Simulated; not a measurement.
# MgO (001) on Fe(100): work function and capacitance, part 4 of 5

Aim: how a film of MgO (001) changes the work function of Fe(100), and how thick it looks to a field.

Plane-wave DFT, PBEsol, built-in PAW.

So far, work function, upper face (eV): step 2 (the bare metal) 4.03; step 3 (7 atoms, units 1) 2.51; step 6 (9 atoms, units 2) 2.06.

## (9) Response with the atoms held, 9 atoms, units 2

This step: plane-wave DFT, PBEsol, built-in PAW; a film on a metal in a field, atoms held.

The two fields give this film's response with the atoms held: the electronic part.

This step gave:

- equivalent conductor thickness p/(ε₀AE): 12.06 Å
- distance between the outer atoms: 9.388 Å
- vacuum-equivalent thickness: -0.9012 Å
- film thickness: 4.140 Å

Local field over the applied field, running mean. From the potentials at -0.1 and 0.1 V/Å; running mean over 1.394 and then 2.105 Å. The local field over applied field by z:

| z (Å) | local field over applied field |
| --- | --- |
| 4.5 | 0.991 |
| 5.0 | 0.980 |
| 5.5 | 0.953 |
| 6.0 | 0.898 |
| 6.5 | 0.796 |
| 7.0 | 0.636 |
| 7.5 | 0.436 |
| 8.0 | 0.240 |
| 8.5 | 0.0897 |
| 9.0 | 0.00760 |
| 9.5 | -0.0156 |
| 10.0 | -0.00932 |
| 10.5 | -6.9e-4 |
| 11.0 | 0.00137 |
| 11.5 | 7.9e-4 |
| 12.0 | -4.5e-4 |
| 12.5 | -0.00181 |
| 13.0 | -0.00241 |
| 13.5 | 0.00363 |
| 14.0 | 0.0225 |
| 14.5 | 0.0521 |
| 15.0 | 0.0840 |
| 15.5 | 0.113 |
| 16.0 | 0.140 |
| 16.5 | 0.158 |
| 17.0 | 0.165 |
| 17.5 | 0.162 |
| 18.0 | 0.159 |
| 18.5 | 0.184 |
| 19.0 | 0.268 |
| 19.5 | 0.408 |
| 20.0 | 0.577 |
| 20.5 | 0.732 |
| 21.0 | 0.847 |
| 21.5 | 0.917 |
| 22.0 | 0.956 |
| 22.5 | 0.976 |
| 23.0 | 0.987 |

Electrons, planar mean, per unit field. Table of induced electron density by z:

| z (Å) | induced electron density (e/Å³ per V/Å) |
| --- | --- |
| 4.5 | 4.0e-5 |
| 5.0 | 9.7e-5 |
| 5.5 | 2.3e-4 |
| 6.0 | 5.2e-4 |
| 6.5 | 0.00112 |
| 7.0 | 0.00219 |
| 7.5 | 0.00337 |
| 8.0 | 0.00350 |
| 8.5 | 0.00112 |
| 9.0 | -0.00119 |
| 9.5 | -1.3e-4 |
| 10.0 | 1.0e-4 |
| 10.5 | -8.4e-5 |
| 11.0 | 7.1e-5 |
| 11.5 | 1.0e-5 |
| 12.0 | -4.0e-5 |
| 12.5 | 1.1e-4 |
| 13.0 | 6.7e-5 |
| 13.5 | -7.7e-5 |
| 14.0 | -7.1e-5 |
| 14.5 | -9.3e-4 |
| 15.0 | -0.00105 |
| 15.5 | 4.5e-4 |
| 16.0 | -1.4e-5 |
| 16.5 | -3.8e-4 |
| 17.0 | -9.7e-4 |
| 17.5 | 8.6e-4 |
| 18.0 | 0.00105 |
| 18.5 | 1.5e-4 |
| 19.0 | -0.00174 |
| 19.5 | -0.00317 |
| 20.0 | -0.00243 |
| 20.5 | -0.00138 |
| 21.0 | -7.1e-4 |
| 21.5 | -3.7e-4 |
| 22.0 | -2.0e-4 |
| 22.5 | -1.1e-4 |
| 23.0 | -6.0e-5 |

By hand: between -0.1 and 0.1 V/Å the dipole changes by 0.1181 e·Å, a slope of 0.5905 e·Å²/V. A perfect conductor of thickness t has p = ε₀AEt, so t = 180.95 × 0.5905 / 8.862 = 12.06 Å (e/ε₀ = 180.95 V·Å, A in Å²).

From the metal's top layer to the film's top atom it is 4.1 Å, gap included. Seen from far outside, the potential is that of a bare conductor whose surface lies 0.90 Å over the top atom: the vacuum-equivalent thickness, -0.90 Å.

## (10) Film on the metal, relaxed, 11 atoms, units 3

This step: plane-wave DFT, PBEsol, built-in PAW.

System of this step: 3 units of MgO (001) on Fe(100). The cell holds 11 atoms: 5 Fe, 3 Mg and 3 O. Cell: a = 2.977 Å, b = 2.977 Å, c = 29.863 Å, α = 90.0°, β = 90.0°, γ = 90.0°. Regions: metal, 5 atoms (5 Fe); film, 6 atoms (3 Mg and 3 O). Vacuum lies along c.

The next thickness, treated alike, to see whether the work function has settled and what the added layers screen.

Input file input.yaml:

```yaml
crystal:
  lattice:
    - [2.97691955, 0.0, 0.0]
    - [0.0, 2.97691955, 0.0]
    - [0.0, 0.0, 29.8634719083]
  atoms:
    - { symbol: Fe, position: [0.0, 0.0, 0.3013715226], spin: 2.5 }
    - { symbol: Fe, position: [0.5, 0.5, 0.3480378306], spin: 2.5 }
    - { symbol: Fe, position: [0.0, 0.0, 0.3947041386], spin: 2.5 }
    - { symbol: Fe, position: [0.5, 0.5, 0.4413704465], spin: 2.5 }
    - { symbol: Fe, position: [0.0, 0.0, 0.4880367545], spin: 2.5 }
    - { symbol: Mg, position: [0.5, 0.5, 0.5576535762] }
    - { symbol: O, position: [0.0, 0.0, 0.5576535762] }
    - { symbol: Mg, position: [0.0, 0.0, 0.6281410268] }
    - { symbol: O, position: [0.5, 0.5, 0.6281410268] }
    - { symbol: Mg, position: [0.5, 0.5, 0.6986284774] }
    - { symbol: O, position: [0.0, 0.0, 0.6986284774] }
magnetization:
  spin_polarized: true
kpoints:
  mp_grid: { grid: [12, 12, 1] }
hamiltonian:
  xc: pbesol
scf:
  occupations: { method: fermi_dirac, width: 0.1 }
  convergence: { dr2_threshold: 1.0e-09 }
efield:
  axis: 3
  dipole_correction: true
  ramp_position: 0.97
  ramp_width: 0.06
relax:
  f_tol: 0.01
  max_steps: 90
  constraints: [{ sites: [0, 1] }]
output:
  write_potential: true
  write_density: true
  volumetric_format: npy
```

Command:

```sh
dft run input.yaml --threads 4 --pin off --max-ram 8192MiB --backend cpu --events-out ev --progress --plain --runs-dir out
```

Numbers of over 12 decimals in the logs are rounded to 6 here.

What it wrote:

```text
[...]
Crystal: 11 atoms, lattice volume = 264.652 Å³
Basis set: ecut = 420 eV, 4991 PW (Γ), exchange–correlation on 40×40×400 points (8 copies of the dense FFT grid, shifted against one another)
Bands: 85, of which v1, the nominal top of the filled ones, is band 64 counted from 1 (63 counted from 0)
[...]
- { symbol: Fe, position: [0.5, 0.5, 0.437289] }
    - { symbol: Fe, position: [0, 0.0, 0.477048] }
    - { symbol: Mg, position: [0.5, 0.5, 0.542684] }
    - { symbol: O, position: [0, 0.0, 0.545365] }
    - { symbol: Mg, position: [0, 0.0, 0.615323] }
    - { symbol: O, position: [0.5, 0.5, 0.614573] }
    - { symbol: Mg, position: [0.5, 0.5, 0.684765] }
    - { symbol: O, position: [0, 0.0, 0.686404] }
[key lines of the parts left out:]
SCF converged after 12 iterations
Magnetization: 13.0232 μB (70.5116 up, 57.4884 down)
Free energy (F): -29668.204553 eV
Fermi energy:    4.739080 eV
Dipole field:    D = 0.060983 V/Å  (p = 0.089191 e·Å, saw-weighted, corrected)
Work function:   Φ+ = 2.0509 eV   Φ− = 3.8720 eV
```

The job ended after 5.2 min (4 threads of Arm Neoverse V1, shared host; peak memory 1.3 GiB; 20 min of CPU time).

The steps of the relaxation:

| step | energy less that of the first step (eV) | largest force component (eV/Å) |
| --- | --- | --- |
| 1 | 0.0000 | 0.9804 |
| 2 | -0.1393 | 0.4742 |
| 3 | -0.1944 | 0.2327 |
| 4 | -0.1973 | 0.1353 |
| 5 | -0.1980 | 0.2067 |
| 6 | -0.1995 | 0.0053 |

Forces are held to the 8 operations that the run works with; a distortion that breaks them can't arise in this run.

The atoms that moved most (Å):

| atom | dx | dy | dz | length |
| --- | --- | --- | --- | --- |
| Mg6 | 0.000 | 0.000 | -0.447 | 0.447 |
| Mg10 | 0.000 | 0.000 | -0.414 | 0.414 |
| O9 | 0.000 | 0.000 | -0.405 | 0.405 |
| Mg8 | 0.000 | 0.000 | -0.383 | 0.383 |
| O7 | 0.000 | 0.000 | -0.367 | 0.367 |
| O11 | 0.000 | 0.000 | -0.365 | 0.365 |
| Fe5 | 0.000 | 0.000 | -0.328 | 0.328 |
| Fe4 | 0.000 | 0.000 | -0.122 | 0.122 |

The relaxed structure:

```cif
data_structure
_symmetry_space_group_name_H-M 'P 1'
_symmetry_Int_Tables_number 1
_cell_length_a 2.9769
_cell_length_b 2.9769
_cell_length_c 29.8635
_cell_angle_alpha 90.000
_cell_angle_beta 90.000
_cell_angle_gamma 90.000
_cell_volume 264.65
loop_
_atom_site_label
_atom_site_type_symbol
_atom_site_fract_x
_atom_site_fract_y
_atom_site_fract_z
_atom_site_occupancy
Fe1 Fe 0.00000 0.00000 0.30137 1
Fe2 Fe 0.50000 0.50000 0.34804 1
Fe3 Fe 0.00000 0.00000 0.39145 1
Fe4 Fe 0.50000 0.50000 0.43729 1
Fe5 Fe 0.00000 0.00000 0.47705 1
Mg6 Mg 0.50000 0.50000 0.54268 1
O7 O 0.00000 0.00000 0.54536 1
Mg8 Mg 0.00000 0.00000 0.61532 1
O9 O 0.50000 0.50000 0.61457 1
Mg10 Mg 0.50000 0.50000 0.68477 1
O11 O 0.00000 0.00000 0.68640 1
```

The relaxation took 6 steps and lowered the energy by 0.20 eV; the largest force on the free atoms ends at 0.0053 eV/Å.

The work function is now 2.05 eV, -1.98 eV from the bare metal.

## (11) Single point, 11 atoms, units 3, field 0.1 V/Å

Input file input.yaml:

```yaml
crystal:
  lattice:
    - [2.97691955, 0.0, 0.0]
    - [0.0, 2.97691955, 0.0]
    - [0.0, 0.0, 29.8634719083]
  atoms:
    - { symbol: Fe, position: [0.0, 0.0, 0.3013715226], spin: 2.5 }
    - { symbol: Fe, position: [0.5, 0.5, 0.3480378306], spin: 2.5 }
    - { symbol: Fe, position: [0.0, 0.0, 0.3914486868], spin: 2.5 }
    - { symbol: Fe, position: [0.5, 0.5, 0.4372887625], spin: 2.5 }
    - { symbol: Fe, position: [0.0, 0.0, 0.4770482302], spin: 2.5 }
    - { symbol: Mg, position: [0.5, 0.5, 0.5426837007] }
    - { symbol: O, position: [0.0, 0.0, 0.5453648133] }
    - { symbol: Mg, position: [0.0, 0.0, 0.6153225014] }
    - { symbol: O, position: [0.5, 0.5, 0.614573276] }
    - { symbol: Mg, position: [0.5, 0.5, 0.6847651202] }
    - { symbol: O, position: [0.0, 0.0, 0.6864035089] }
magnetization:
  spin_polarized: true
kpoints:
  mp_grid: { grid: [12, 12, 1] }
hamiltonian:
  xc: pbesol
scf:
  occupations: { method: fermi_dirac, width: 0.1 }
  convergence: { dr2_threshold: 1.0e-10 }
efield:
  axis: 3
  dipole_correction: true
  ramp_position: 0.9563
  ramp_width: 0.0765
  amplitude: 0.1
output:
  write_potential: true
  write_density: true
  volumetric_format: npy
```

What it wrote:

```text
[...]
Crystal: 11 atoms, lattice volume = 264.652 Å³
Basis set: ecut = 420 eV, 4991 PW (Γ)
Bands: 85, of which v1, the nominal top of the filled ones, is band 64 counted from 1 (63 counted from 0)
Symmetry: 8 space group operations
k-points: 28 of 144
[...]
Starting moments: Σ|m| = 12.5 μB on 5 of 11 sites
[...]
k-point 1 ↑: bands = [... 60 lower, 2.7389, 2.7410, 2.8654, 3.0270, 3.3154, 3.4149, 3.4952, 3.7753, ... 17 higher]
  k-point 2 ↑: bands = [... 60 lower, 2.8416, 2.8629, 3.0144, 3.1425, 3.3609, 3.5240, 3.5289, 3.7224, ... 17 higher]
  k-point 27 ↓: bands = [... 60 lower, 5.7942, 5.8125, 6.1899, 6.2322, 6.3154, 6.3154, 6.3639, 6.3954, ... 17 higher]
[key lines of the parts left out:]
SCF converged after 19 iterations
Magnetization: 13.0246 μB (70.5123 up, 57.4877 down)
Free energy (F): -29668.216721 eV
Fermi energy:    4.658341 eV
Dipole field:    D = 0.104859 V/Å  (p = 0.153362 e·Å, saw-weighted, corrected)
```

Run time: 83 s. Hardware: 4 threads; peak memory 1.6 GiB.

The dipole is 0.153 e·Å.

## (12) Atoms held, 11 atoms, units 3, field -0.1 V/Å

Changes to input.yaml since step 11:

```diff
@@ -31,3 +31,3 @@
   ramp_width: 0.0765
-  amplitude: 0.1
+  amplitude: -0.1
 output:
```

What it wrote:

```text
[...]
Crystal: 11 atoms, lattice volume = 264.652 Å³
Basis set: ecut = 420 eV, 4991 PW (Γ)
Bands: 85, of which v1, the nominal top of the filled ones, is band 64 counted from 1 (63 counted from 0)
Symmetry: 8 space group operations
k-points: 28 of 144
[...]
Starting moments: Σ|m| = 12.5 μB on 5 of 11 sites
[...]
k-point 1 ↑: bands = [... 60 lower, 2.8654, 2.8738, 2.9922, 3.1516, 3.4407, 3.5419, 3.6209, 3.9007, ... 17 higher]
  k-point 2 ↑: bands = [... 60 lower, 2.9669, 2.9940, 3.1388, 3.2685, 3.4892, 3.6494, 3.6546, 3.8478, ... 17 higher]
  k-point 27 ↓: bands = [... 60 lower, 5.9200, 5.9370, 6.3150, 6.3573, 6.4414, 6.4414, 6.4892, 6.5196, ... 17 higher]
[key lines of the parts left out:]
SCF converged after 19 iterations
Magnetization: 13.0215 μB (70.5107 up, 57.4893 down)
Free energy (F): -29668.198943 eV
Fermi energy:    4.783910 eV
Dipole field:    D = 0.015751 V/Å  (p = 0.023037 e·Å, saw-weighted, corrected)
```

Run time: 86 s. Hardware: 4 threads; peak memory 1.6 GiB; 5.6 min of CPU time.

The dipole is 0.0230 e·Å.

## (13) Response with the atoms held, 11 atoms, units 3

This step: plane-wave DFT, PBEsol, built-in PAW; a film on a metal in a field, atoms held.

This step gave:

```yaml
equivalent_conductor_thickness_p_eps_0ae: 13.31 Å
distance_between_the_outer_atoms: 11.50 Å
vacuum_equivalent_thickness: -0.05062 Å
film_thickness: 6.252 Å
```

Local field over the applied field, running mean. From the potentials at -0.1 and 0.1 V/Å; running mean over 1.394 and then 2.105 Å. The local field over applied field by z:

| z (Å) | local field over applied field |
| --- | --- |
| 5 | 0.980 |
| 6 | 0.898 |
| 7 | 0.637 |
| 8 | 0.241 |
| 9 | 0.00839 |
| 10 | -0.00940 |
| 11 | 0.00153 |
| 12 | -5.1e-4 |
| 13 | -0.00340 |
| 14 | 0.0298 |
| 15 | 0.108 |
| 16 | 0.179 |
| 17 | 0.226 |
| 18 | 0.241 |
| 19 | 0.235 |
| 20 | 0.212 |
| 21 | 0.298 |
| 22 | 0.597 |
| 23 | 0.866 |
| 24 | 0.967 |
| 25 | 0.991 |

The induced electron density oscillates, so the rows of the table below give means over windows of 1 Å about each position, cut where the curve ends. Its maxima inside the range that stand out by 2 % of the span (Å: e/Å³ per V/Å): 7.8: 0.00369, 10.0: 1.3e-4, 12.5: 1.7e-4, 14.2: 4.8e-4, 15.7: 8.8e-4, 17.8: 0.00147, 19.9: 0.00197, 20.8: 4.7e-4. Its minima: 9.0: -0.00123, 10.5: -1.1e-4, 13.9: -2.6e-4, 14.6: -0.002, 16.9: -0.00156, 19.0: -0.00155, 20.5: -5.3e-4, 21.5: -0.00333.

Electrons, planar mean, per unit field. The induced electron density by z; means over each step:

| z (Å) | induced electron density (e/Å³ per V/Å) |
| --- | --- |
| 5 | 1.1e-4 |
| 6 | 5.7e-4 |
| 7 | 0.00220 |
| 8 | 0.00305 |
| 9 | -4.2e-4 |
| 10 | -9.7e-6 |
| 11 | 1.3e-6 |
| 12 | 1.2e-5 |
| 13 | 2.9e-5 |
| 14 | -1.0e-4 |
| 15 | -9.8e-4 |
| 16 | 1.1e-4 |
| 17 | -7.5e-4 |
| 18 | 6.8e-4 |
| 19 | -7.2e-4 |
| 20 | 9.9e-4 |
| 21 | -0.00138 |
| 22 | -0.00247 |
| 23 | -7.0e-4 |
| 24 | -1.6e-4 |
| 25 | -4.4e-5 |

From the metal's top layer to the film's top atom it is 6.3 Å, gap included. Seen from far outside, the potential is that of a bare conductor whose surface lies 0.05 Å over the top atom: the vacuum-equivalent thickness, -0.05 Å.

## (14) Film on the metal, relaxed, 15 atoms, units 5

This step: plane-wave DFT, PBEsol, built-in PAW.

System of this step: 5 units of MgO (001) on Fe(100). The cell holds 15 atoms: 5 Fe, 5 Mg and 5 O. Cell: a = 2.977 Å, b = 2.977 Å, c = 34.073 Å, α = 90.0°, β = 90.0°, γ = 90.0°. Regions: metal, 5 atoms (5 Fe); film, 10 atoms (5 Mg and 5 O). Vacuum lies along c.

The next thickness, treated alike, to see whether the work function has settled and what the added layers screen.

Input file input.yaml:

```yaml
crystal:
  lattice:
    - [2.97691955, 0.0, 0.0]
    - [0.0, 2.97691955, 0.0]
    - [0.0, 0.0, 34.0734719083]
  atoms:
    - { symbol: Fe, position: [0.0, 0.0, 0.2641351026], spin: 2.5 }
    - { symbol: Fe, position: [0.5, 0.5, 0.3050354835], spin: 2.5 }
    - { symbol: Fe, position: [0.0, 0.0, 0.3459358643], spin: 2.5 }
    - { symbol: Fe, position: [0.5, 0.5, 0.3868362451], spin: 2.5 }
    - { symbol: Fe, position: [0.0, 0.0, 0.4277366259], spin: 2.5 }
    - { symbol: Mg, position: [0.5, 0.5, 0.4887518347] }
    - { symbol: O, position: [0.0, 0.0, 0.4887518347] }
    - { symbol: Mg, position: [0.0, 0.0, 0.5505301003] }
    - { symbol: O, position: [0.5, 0.5, 0.5505301003] }
    - { symbol: Mg, position: [0.5, 0.5, 0.612308366] }
    - { symbol: O, position: [0.0, 0.0, 0.612308366] }
    - { symbol: Mg, position: [0.0, 0.0, 0.6740866317] }
    - { symbol: O, position: [0.5, 0.5, 0.6740866317] }
    - { symbol: Mg, position: [0.5, 0.5, 0.7358648974] }
    - { symbol: O, position: [0.0, 0.0, 0.7358648974] }
magnetization:
  spin_polarized: true
kpoints:
  mp_grid: { grid: [12, 12, 1] }
hamiltonian:
  xc: pbesol
scf:
  occupations: { method: fermi_dirac, width: 0.1 }
  convergence: { dr2_threshold: 1.0e-09 }
efield:
  axis: 3
  dipole_correction: true
  ramp_position: 0.97
  ramp_width: 0.06
relax:
  f_tol: 0.01
  max_steps: 90
  constraints: [{ sites: [0, 1] }]
output:
  write_potential: true
  write_density: true
  volumetric_format: npy
```

What it wrote:

```text
[...]
Crystal: 15 atoms, lattice volume = 301.961 Å³
Basis set: ecut = 420 eV, 5685 PW (Γ), exchange–correlation on 40×40×480 points (8 copies of the dense FFT grid, shifted against one another)
Bands: 104, of which v1, the nominal top of the filled ones, is band 80 counted from 1 (79 counted from 0)
[...]
- { symbol: Mg, position: [0.5, 0.5, 0.600855] }
    - { symbol: O, position: [-2.523966686843439e-17, 0.0, 0.600959] }
    - { symbol: Mg, position: [-2.4779639434858897e-17, 0.0, 0.662944] }
    - { symbol: O, position: [0.5, 0.5, 0.662696] }
    - { symbol: Mg, position: [0.5, 0.5, 0.724041] }
    - { symbol: O, position: [-2.3261211810953753e-17, 0.0, 0.725405] }
[key lines of the parts left out:]
SCF converged after 11 iterations
Magnetization: 13.0208 μB (86.5104 up, 73.4896 down)
Free energy (F): -34619.945640 eV
Fermi energy:    5.548477 eV
Dipole field:    D = 0.054005 V/Å  (p = 0.090121 e·Å, saw-weighted, corrected)
Work function:   Φ+ = 2.0323 eV   Φ− = 3.8725 eV
```

The job ended after 8.7 min (4 threads; peak memory 1.7 GiB; 34 min of CPU time).

The steps of the relaxation:

| step | energy less that of the first step (eV) | largest force component (eV/Å) |
| --- | --- | --- |
| 1 | 0.0000 | 0.9977 |
| 2 | -0.1407 | 0.4706 |
| 3 | -0.1946 | 0.2516 |
| 4 | -0.1979 | 0.1386 |
| 5 | -0.2005 | 0.0274 |
| 6 | -0.2006 | 0.0061 |

Forces are held to the 8 operations that the run works with; a distortion that breaks them can't arise in this run.

The atoms that moved most (Å):

| atom | dx | dy | dz | length |
| --- | --- | --- | --- | --- |
| Mg6 | 0.000 | 0.000 | -0.446 | 0.446 |
| Mg14 | 0.000 | 0.000 | -0.403 | 0.403 |
| O9 | 0.000 | 0.000 | -0.400 | 0.400 |
| Mg10 | 0.000 | 0.000 | -0.390 | 0.390 |
| O13 | 0.000 | 0.000 | -0.388 | 0.388 |
| O11 | 0.000 | 0.000 | -0.387 | 0.387 |
| Mg8 | 0.000 | 0.000 | -0.386 | 0.386 |
| Mg12 | 0.000 | 0.000 | -0.380 | 0.380 |

Running mean over 1.394 and then 2.105 Å of the planar mean; the ramp of the sawtooth is left out. Table of electron's electrostatic potential energy less the Fermi level by z:

z (Å), electron's electrostatic potential energy less the Fermi level (eV) and a bar from the least value:
```
        4        3.9 ##############################
        5        3.9 ##############################
        6        3.8 ##############################
        7        2.9 ############################
        8       -1.4 ###################
        9       -6.8 #######
       10       -9.2 ##
       11       -9.5 #
       12       -9.5 #
       13      -10.0 
       14       -9.2 ##
       15       -7.8 #####
       16       -8.6 ###
       17       -8.2 ####
       18       -8.2 ####
       19       -8.3 ####
       20       -8.3 ####
       21       -8.3 ####
       22       -8.3 ####
       23       -8.3 ####
       24       -8.3 ####
       25       -7.1 ######
       26       -1.6 ##################
       27        1.8 #########################
       28        2.0 ##########################
       29        2.0 ##########################
       30        2.0 ##########################
```

The relaxation took 6 steps and lowered the energy by 0.20 eV; the largest force on the free atoms ends at 0.0061 eV/Å.

By hand: a sheet of dipoles makes a step −p/(ε₀A) in the electron's potential. With e/ε₀ = 180.95 V·Å, p = 0.09012 e·Å and A = 8.86 Å², that is −180.95 × (0.09012) / 8.86 = -1.840 eV, and the two vacuum levels of the run differ by -1.840 eV.

The work function is now 2.03 eV, -2.00 eV from the bare metal.

## (15) Single point, 15 atoms, units 5, field 0.1 V/Å

Input file input.yaml:

```yaml
crystal:
  lattice:
    - [2.97691955, 0.0, 0.0]
    - [0.0, 2.97691955, 0.0]
    - [0.0, 0.0, 34.0734719083]
  atoms:
    - { symbol: Fe, position: [0.0, 0.0, 0.2641351026], spin: 2.5 }
    - { symbol: Fe, position: [0.5, 0.5, 0.3050354835], spin: 2.5 }
    - { symbol: Fe, position: [0.0, 0.0, 0.3430845726], spin: 2.5 }
    - { symbol: Fe, position: [0.5, 0.5, 0.3832450593], spin: 2.5 }
    - { symbol: Fe, position: [0.0, 0.0, 0.4181067417], spin: 2.5 }
    - { symbol: Mg, position: [0.5, 0.5, 0.4756489396] }
    - { symbol: O, position: [0.0, 0.0, 0.4779808873] }
    - { symbol: Mg, position: [0.0, 0.0, 0.5391997614] }
    - { symbol: O, position: [0.5, 0.5, 0.5388016136] }
    - { symbol: Mg, position: [0.5, 0.5, 0.6008546455] }
    - { symbol: O, position: [0.0, 0.0, 0.6009586224] }
    - { symbol: Mg, position: [0.0, 0.0, 0.6629437527] }
    - { symbol: O, position: [0.5, 0.5, 0.6626960415] }
    - { symbol: Mg, position: [0.5, 0.5, 0.7240411081] }
    - { symbol: O, position: [0.0, 0.0, 0.7254048231] }
magnetization:
  spin_polarized: true
kpoints:
  mp_grid: { grid: [12, 12, 1] }
hamiltonian:
  xc: pbesol
scf:
  occupations: { method: fermi_dirac, width: 0.1 }
  convergence: { dr2_threshold: 1.0e-10 }
efield:
  axis: 3
  dipole_correction: true
  ramp_position: 0.9621
  ramp_width: 0.0667
  amplitude: 0.1
output:
  write_potential: true
  write_density: true
  volumetric_format: npy
```

What it wrote:

```text
[...]
Crystal: 15 atoms, lattice volume = 301.961 Å³
Basis set: ecut = 420 eV, 5685 PW (Γ)
Bands: 104, of which v1, the nominal top of the filled ones, is band 80 counted from 1 (79 counted from 0)
Symmetry: 8 space group operations
k-points: 28 of 144
[...]
Starting moments: Σ|m| = 12.5 μB on 5 of 15 sites
[...]
k-point 1 ↑: bands = [... 76 lower, 3.4941, 3.4964, 3.6205, 3.7821, 4.0708, 4.1709, 4.2507, 4.5303, ... 20 higher]
  k-point 2 ↑: bands = [... 76 lower, 3.5972, 3.6181, 3.7696, 3.8975, 4.1165, 4.2795, 4.2844, 4.4773, ... 20 higher]
  k-point 27 ↓: bands = [... 76 lower, 6.5494, 6.5675, 6.9450, 6.9877, 7.0705, 7.0705, 7.1190, 7.1511, ... 20 higher]
[key lines of the parts left out:]
SCF converged after 21 iterations
Magnetization: 13.0226 μB (86.5113 up, 73.4887 down)
Free energy (F): -34619.958518 eV
Fermi energy:    5.413677 eV
Dipole field:    D = 0.100758 V/Å  (p = 0.168140 e·Å, saw-weighted, corrected)
```

The job ended after 2.3 min (4 threads; peak memory 2.1 GiB).

The dipole is 0.168 e·Å.

(Part 4 of 5 ends here.)

[Logs are printed without paths, hosts, clocks, repeated set-up lines and the standing remarks that a program may print on its own settings, such as how far it seeks lower states.]

[Hosts, paths, dates, database ids (printed as entryN), source tags and the programs' standing remarks are cut or masked in the printed files.]

[Maps of the electrostatic potential energy from the program leave out the sawtooth potential of an applied field or a dipole correction, so their vacuum need not be flat; planar profiles and work functions include it.]
